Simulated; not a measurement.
The calculation used DFT PBE, scalar-relativistic, plane waves, PAW. All cells share a 420 eV cutoff and Γ-centred k meshes spaced about 0.3 Å⁻¹ or finer (0.25 for metals, 2π included). Collinear spin where magnetic atoms keep a moment.

Structures of Mn3B2P, relaxed with PBE:

#1. (ferromagnetic moments up to 2.1 μB)

```
Mn B P
1.0
     3.04145    0.00000    0.00000
    -1.52073    2.63398    0.00000
     0.00000    0.00000    7.77501
Mn B P
3 2 1
Direct
  0.33333 0.66667 0.21500
  0.66667 0.33333 0.78500
  0.00000 0.00000 0.50000
  0.33333 0.66667 0.64801
  0.66667 0.33333 0.35199
  0.00000 0.00000 0.00000
```

#2. (ferromagnetic moments up to 2.2 μB)

```
Mn B P
1.0
     3.12662    0.00000    0.00000
     0.00000    3.12662    0.00000
     0.00000    0.00000    5.86340
Mn B P
3 2 1
Cartesian
  0.0000 1.5633 2.1357
  1.5633 0.0000 3.7277
  1.5633 1.5633 0.0000
  0.0000 1.5633 4.2445
  1.5633 0.0000 1.6189
  0.0000 0.0000 0.0000
```

With PBE the energies per atom relative to #1 are: #2 +19 meV.

Question: Does r2SCAN, as single points on these cells at 500 eV, keep the order?

Answer: The order stays #1 < #2.

```
cell  group  coarse PBE screen (meV/atom, to 10)  PBE, fine mesh (meV/atom)  r2SCAN at the PBE cell (meV/atom)  r2SCAN pressure (GPa)  gap PBE (eV)  gap r2SCAN (eV)
  #1  P-3m1                                    0                          0                                  0                    4.2          0.00             0.00
  #2  P-4m2                                   20                         19                                 44                   -1.2          0.00             0.00
```

Energies count from #1, gaps are read on the mesh, and pressure is positive in compression.

For metals, differences of a few meV/atom aren't resolved. Cells relaxed within their symmetry can be saddle points.

Wall time of the runs with 6 atoms in the input, where recorded: r2SCAN single point (2 runs), 99 s to 3.3 min each; PBE cell relaxation (2 runs), 2.1 to 3.8 min each. They ran on one thread of Arm Neoverse V1. Launch command: `dft run input.yaml --threads 1 --pin off --max-ram 2560MiB --backend cpu --events-out ev --progress --plain --runs-dir out`. The times give a sense of scale, and aren't a controlled comparison. The hosts were shared with other jobs. The program was a development build.
